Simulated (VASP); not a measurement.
Write the native input for VASP 6.6.1 that does the following.

- Task: single point
- Functional: PBE
- Potentials or basis: VASP PAW PBE potentials, release 64 (Mo_sv, Se)
- Cutoff: 520 eV
- k mesh: 6 × 6 × 1
- Occupations: gaussian, width 0.01 eV
- Spin: no spin polarisation
- Dipole correction: yes
- Further INCAR settings: ALGO = Normal; EDIFF = 1e-06; NBANDS = 35

The structure of MoSe2 lies in POSCAR:

```
MoSe2
1.0
    3.3061091499      0.0000000000      0.0000000000
   -1.6530545750      2.8631745115      0.0000000000
    0.0000000000      0.0000000000     44.2954452752
Mo Se
2 4
Direct
    0.3333333333      0.6666666667      0.2412422928
    0.3333333333      0.6666666667      0.3908768749
    0.6666666667      0.3333333333      0.2786308371
    0.6666666667      0.3333333333      0.2038477210
    0.0000000000      0.0000000000      0.4282714467
    0.0000000000      0.0000000000      0.3534883306
```

The cell was built by a generator and needn't be a form met in nature.

The input as run:

INCAR

```
SYSTEM = MoSe2
ALGO = Normal ; DIPOL = 0.5 0.5 0.316
EDIFF = 1E-6 ; ENCUT = 520
GGA = PE ; IDIPOL = 3
ISIF = 2 ; ISMEAR = 0
LASPH = .True. ; LCHARG = .True.
LDIPOL = .True. ; LELF = .True.
LREAL = .False. ; LVACPOTAV = .True.
LVHAR = .True. ; LWAVE = .False.
NBANDS = 35 ; NELM = 100
PREC = Accurate ; SIGMA = 0.01
```

KPOINTS

```
k-points
0
Gamma
  6 6 1
  0 0 0
```

Potentials or basis: VASP PAW PBE potentials, release 64 (Mo_sv, Se).

The run is started by

```console
$ cat potpaw_PBE.64/Mo_sv/POTCAR potpaw_PBE.64/Se/POTCAR > POTCAR
$ mpirun -np 1 vasp_std > vasp.out
```

Results of the run:

The largest force is 0.332 eV/Å and the band gap on the k mesh is 1.27 eV, indirect (least direct gap 1.46 eV). The ionisation potential of the upper face is 5.15 eV.

Run time: 2.5 min on 1 thread of Intel(R) Xeon(R) 6975P-C (Granite Rapids), with other jobs on the host, peak memory 0.6 GiB.
